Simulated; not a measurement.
Theory: DFT PBE, scalar-relativistic, plane waves, PAW. Cutoff 420 eV, Γ-centred meshes of about 0.25 Å⁻¹ or finer for metals and 0.3 Å⁻¹ for insulators (2π included), Gaussian smearing. Collinear spin where magnetic atoms keep a moment.

These are static total energies at zero pressure.

Compare these two cells of Li2NiCl4, each relaxed at this level.

A. (ferromagnetic moments up to 1.4 μB)

```yaml
crystal:
  lattice:
    - [3.83264, 0.00000, 0.00000]
    - [-1.91632, 3.31916, 0.00000]
    - [0.00000, 0.00000, 12.50447]
  atoms:
    - { symbol: Li, position: [0.66667, 0.33333, 0.29868] }
    - { symbol: Li, position: [0.33333, 0.66667, 0.03939] }
    - { symbol: Ni, position: [0.00000, 0.00000, 0.69587] }
    - { symbol: Cl, position: [0.33333, 0.66667, 0.64241] }
    - { symbol: Cl, position: [0.00000, 0.00000, 0.86743] }
    - { symbol: Cl, position: [0.66667, 0.33333, 0.09981] }
    - { symbol: Cl, position: [0.33333, 0.66667, 0.35641] }
```

B. (ferromagnetic moments up to 1.5 μB)

```yaml
crystal:
  lattice:
    - [0.00000, 5.16462, 5.16462]
    - [5.16462, 0.00000, 5.16462]
    - [5.16462, 5.16462, 0.00000]
  atoms:
    - { symbol: Li, position: [0.12500, 0.12500, 0.12500] }
    - { symbol: Li, position: [0.62500, 0.12500, 0.12500] }
    - { symbol: Li, position: [0.12500, 0.12500, 0.62500] }
    - { symbol: Li, position: [0.12500, 0.62500, 0.12500] }
    - { symbol: Ni, position: [0.50000, 0.50000, 0.50000] }
    - { symbol: Ni, position: [0.75000, 0.75000, 0.75000] }
    - { symbol: Cl, position: [0.88101, 0.37300, 0.37300] }
    - { symbol: Cl, position: [0.37300, 0.37300, 0.88101] }
    - { symbol: Cl, position: [0.37300, 0.37300, 0.37300] }
    - { symbol: Cl, position: [0.37300, 0.88101, 0.37300] }
    - { symbol: Cl, position: [0.87700, 0.87700, 0.36899] }
    - { symbol: Cl, position: [0.87700, 0.36899, 0.87700] }
    - { symbol: Cl, position: [0.36899, 0.87700, 0.87700] }
    - { symbol: Cl, position: [0.87700, 0.87700, 0.87700] }
```

Question: Which is lower in energy, and by how much?

Answer: B is lower, by 43 meV/atom. A has space group P3m1 (No. 156), 22.7 Å³/atom and no gap on its mesh; B has the spinel type, space group Fd-3m (No. 227), 19.7 Å³/atom and no gap. Counting Cl atoms around Li and Ni (those within 1.25 times the shortest such distance or 1.15 times the sum of covalent radii, 1.27 where that leaves under three; a slash parts the counts of unlike sites), A has Li 3/4, Ni 4 and B has Li 6, Ni 4. In A, around Li on its first site lie 3 Cl at 2.33 Å and 1 Cl at 2.49 Å; Ni is surrounded by 1 Cl at 2.15 Å and 3 Cl at 2.31 Å; Cl on its first site is surrounded by 3 Ni at 2.31 Å; 4 more sites not described. In B, Li is surrounded by 6 Cl at 2.56 Å; around Ni lie 4 Cl at 2.27 Å; Cl has 1 Ni at 2.27 Å and 3 Li at 2.56 Å. Both come from trial cells of a structure search, whose lowest cell (Cmmm, 19.1 Å³/atom) lies 110 meV/atom below the lower of the two.

No dispersion correction is applied, so the spacing and binding between layers, chains or molecules are poorly described (P3m1), and this can change margins and order among such cells. No Hubbard U is applied to the open shell of Ni. The magnetic state reached may not be the lowest. In such compounds a missing gap is often an artefact of a semilocal functional without U, since the open shell pins the Fermi level. Cells relaxed within their symmetry can be saddle points. Some candidate types were left out of the draw beforehand, so a known form may be missing.

Time and hardware: 3 of the runs behind this (PBE cell relaxation; inputs of 7 to 14 atoms) took 1.7 to 2.1 min of wall time each, on one thread of Intel Xeon 6975P-C (Granite Rapids). Launch command: `dft run input.yaml --threads 1 --pin off --max-ram 2560MiB --backend cpu --events-out ev --progress --plain --runs-dir out`. The hosts were shared, and the program was a development build.
